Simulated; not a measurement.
**P started on an In site next to In started in the widest void in zincblende InP, 65 atoms, charge +1**

All numbers come from an electronic-structure code (PAW, plane waves, no spin–orbit coupling) at the single k point (¼, ¼, ¼) without its symmetry partners. The atoms were relaxed with PBEsol in a fixed cell; other functionals are single points on those atoms unless said otherwise. The valence top and gap of the host come from its small cell on a dense mesh, with the band extrema sought between the mesh points, lined up by the mean potential, PBEsol gap 0.57 eV, HSE06 gap 1.44 eV. The charge correction uses an assumed dielectric constant of 12.5.

Relaxed structure:

```
In P
1.0
    11.75602    0.00000    0.00000
     0.00000   11.75602    0.00000
     0.00000    0.00000   11.75602
In P
32 33
Cartesian
  0.0212 0.0151 0.0212
  11.6778 11.6723 5.8402
  11.6789 5.8364 11.6801
  0.0347 5.9254 5.9306
  5.8390 11.6720 11.6788
  5.9325 0.0284 5.9322
  5.9307 5.9254 0.0337
  2.9611 2.9562 0.0456
  2.7984 2.7968 6.2398
  2.9624 8.8741 11.7353
  2.9627 8.8737 5.9180
  8.8818 2.9579 11.7309
  8.8774 2.9590 5.9111
  8.8197 8.8146 11.7420
  8.7433 8.7370 5.9036
  2.9606 0.0386 2.9613
  2.9614 11.7276 8.8843
  2.8073 6.2237 2.8072
  2.9577 5.9088 8.8812
  8.8839 11.7274 2.9618
  8.8180 11.7386 8.8185
  8.8805 5.9080 2.9590
  8.7408 5.8995 8.7407
  0.0460 2.9559 2.9614
  11.7303 2.9582 8.8818
  11.7344 8.8741 2.9630
  11.7414 8.8148 8.8201
  6.2390 2.7972 2.7980
  5.9118 2.9581 8.8773
  5.9176 8.8729 2.9631
  5.9029 8.7378 8.7437
  4.2372 4.2186 4.2382
  5.6902 5.6948 5.6940
  1.4887 1.4825 1.4886
  1.3038 1.2997 7.4822
  1.3109 7.4703 1.3117
  1.5146 7.3771 7.3828
  7.4817 1.2995 1.3043
  7.3816 1.5136 7.3811
  7.3825 7.3764 1.5150
  7.1785 7.1777 7.1792
  4.4451 4.4373 1.5154
  4.4358 4.4380 7.4219
  4.4097 10.3000 1.4989
  4.4416 10.3191 7.3767
  10.3084 4.4027 1.4957
  10.3214 4.4371 7.3737
  10.2924 10.2838 1.4488
  10.2287 10.2248 7.3398
  4.4440 1.5072 4.4443
  4.4091 1.4919 10.3080
  4.4449 7.4137 4.4457
  4.4407 7.3689 10.3226
  10.3077 1.4919 4.4091
  10.2905 1.4421 10.2907
  10.3223 7.3684 4.4414
  10.2292 7.3338 10.2297
  1.5157 4.4367 4.4453
  1.4946 4.4031 10.3090
  1.4977 10.3004 4.4104
  1.4486 10.2836 10.2927
  7.4206 4.4382 4.4367
  7.3740 4.4366 10.3212
  7.3767 10.3183 4.4418
  7.3392 10.2250 10.2296
```

Chemical potentials μ are those of reference phases of the elements at zero temperature by the same functional (the usual solids, diamond for C, grey Sn, and the molecules H2, N2, O2, F2, Cl2, Br2 and S8).

```csv
functional,E(defect) − E(host) − Σ nμ + q·E_VBM (eV),monopole (eV),alignment (eV),formation energy at E_F = VBM (eV),moment (μB),"wall time, shared host"
PBEsol,3.78,0.14,0.08,4.00,0 (no spin),20 s on NVIDIA H100 (relaxation)
```

Question: Estimate the formation energy and moment that HSE06 gives on these atoms.

Answer: 4.79 eV at E_F = VBM (4.57 eV before the monopole term 0.14 eV and the alignment 0.08 eV), moment 0 (no spin).

Question: How does the monopole term follow by hand for this cubic cell?

Answer: q²·α·e²/(4πε₀)/(2εL) with the Madelung constant α = 2.837 and e²/4πε₀ = 14.40 eV·Å: 1 × 2.837 × 14.40 / (2 × 12.5 × 11.756) = 0.14 eV.

HSE06 one-electron levels near the gap (the ten most localised at most), from the host's valence top, not corrected for the charge's images:

| level (eV) | spin | filling | atoms sharing it | element of the atom with most weight |
| --- | --- | --- | --- | --- |
| -0.21 | both | 2.00 | 46.0 | spread |
| -0.21 | both | 2.00 | 46.0 | spread |
| 0.21 | both | 2.00 | 16.0 | In |
| 0.75 | both | 2.00 | 15.7 | P |

All elements are taken at their own reference at once; growth conditions shift these energies, within the limits that competing phases set.

One k point and a cell of this size can leave errors of several tenths of an eV in such numbers.
